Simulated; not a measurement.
Structure search for ZrTi₃N₄

Method: DFT PBE, scalar-relativistic, plane waves, PAW. All cells share a 420 eV cutoff and Γ-centred k meshes spaced at most about 0.3 Å⁻¹ (about 0.25 or finer for metals, 2π included). No spin polarisation.

Energies over the elements count from the elements' standard structures at the same level (N₂ as a molecule), with no fitted energy shifts.

These are static total energies at zero pressure. The comparison covers the computed candidates alone.

Invented guesses were relaxed alike, and ends that match in structure were merged. ΔE counts from the first row. Coordination counts N atoms around Ti and Zr (those within 1.25 times the shortest such distance or 1.15 times the sum of covalent radii). The ends were matched against large subsets of the Crystallography Open Database and the Materials Project, so a missing match doesn't prove that a structure is unreported.

```
#                          reached from  type and space group  atoms  Å³/atom  coordination  ΔE (meV/atom)  gap on mesh (eV)  in databases
1  Zr and Ti ordered on rock salt sites      P4/mmm (No. 123)      8     10.3    Zr 6, Ti 6              0              0.00      no match
2  Zr and Ti ordered on rock salt sites       Pm-3m (No. 221)      8     10.3    Zr 6, Ti 6             11              0.00      no match
3        Ti/Zr ordered on a cell of ZrN       P-6m2 (No. 187)      8     10.2    Zr 6, Ti 6             89              0.00      no match
```

The lowest: Space group P4/mmm (No. 123), tetragonal, a = 3.085 Å, c = 8.689 Å. Zr is surrounded by 6 N at 2.18–2.24 Å, 4 Zr at 3.08 Å and 8 Ti at 3.16 Å; Ti on a site of symmetry 4/mmm is surrounded by 6 N at 2.10–2.18 Å; Ti on a site of symmetry 4mm has 6 N at 2.06–2.28 Å, 8 Ti at 3.00–3.08 Å and 4 Zr at 3.16 Å; N on a site of symmetry 4mm has 5 Ti at 2.10–2.18 Å and 1 Zr at 2.24 Å; N on a site of symmetry 4/mmm is surrounded by 6 Ti at 2.06–2.18 Å; 1 more site not described. Its energy over the elements is −1.67 eV/atom. Whether it is stable depends on the other phases of the system, which aren't compared here. An observed structure of this formula, if there is one, may be missing.

```cif
data_structure
_symmetry_space_group_name_H-M 'P4/mmm'
_symmetry_Int_Tables_number 123
_cell_length_a 3.0847
_cell_length_b 3.0847
_cell_length_c 8.6891
_cell_angle_alpha 90.000
_cell_angle_beta 90.000
_cell_angle_gamma 90.000
_cell_volume 82.68
loop_
_atom_site_label
_atom_site_type_symbol
_atom_site_symmetry_multiplicity
_atom_site_Wyckoff_symbol
_atom_site_fract_x
_atom_site_fract_y
_atom_site_fract_z
_atom_site_occupancy
Zr1 Zr 1 a 0.00000 0.00000 0.00000 1
Ti1 Ti 1 b 0.00000 0.00000 0.50000 1
Ti2 Ti 2 h 0.50000 0.50000 0.26259 1
N1 N 2 g 0.00000 0.00000 0.74170 1
N2 N 1 d 0.50000 0.50000 0.50000 1
N3 N 1 c 0.50000 0.50000 0.00000 1
```

The second: Space group Pm-3m (No. 221), cubic, a = 4.356 Å. Around Zr lie 6 N at 2.18 Å and 12 Ti at 3.08 Å; Ti is surrounded by 6 N at 2.18 Å, 4 Zr at 3.08 Å and 8 Ti at 3.08 Å; N on a site of symmetry 4/mmm is surrounded by 2 Zr at 2.18 Å and 4 Ti at 2.18 Å; N on a site of symmetry m-3m has 6 Ti at 2.18 Å. Counting N atoms around Ti and Zr, the first and the second both have Zr 6, Ti 6. Shaken at random and relaxed again, row 1 came back. Cells without such a test can be saddle points.

```cif
data_structure
_symmetry_space_group_name_H-M 'P 1'
_symmetry_Int_Tables_number 1
_cell_length_a 4.3563
_cell_length_b 4.3563
_cell_length_c 4.3563
_cell_angle_alpha 90.000
_cell_angle_beta 90.000
_cell_angle_gamma 90.000
_cell_volume 82.67
loop_
_atom_site_label
_atom_site_type_symbol
_atom_site_fract_x
_atom_site_fract_y
_atom_site_fract_z
_atom_site_occupancy
Zr1 Zr 0.50000 0.50000 0.50000 1
Ti1 Ti 0.00000 0.00000 0.50000 1
Ti2 Ti 0.50000 0.00000 0.00000 1
Ti3 Ti 0.00000 0.50000 0.00000 1
N1 N 0.50000 0.50000 0.00000 1
N2 N 0.00000 0.50000 0.50000 1
N3 N 0.50000 0.00000 0.50000 1
N4 N 0.00000 0.00000 0.00000 1
```

Some types were kept out of the candidates beforehand, so the set may lack a known form.
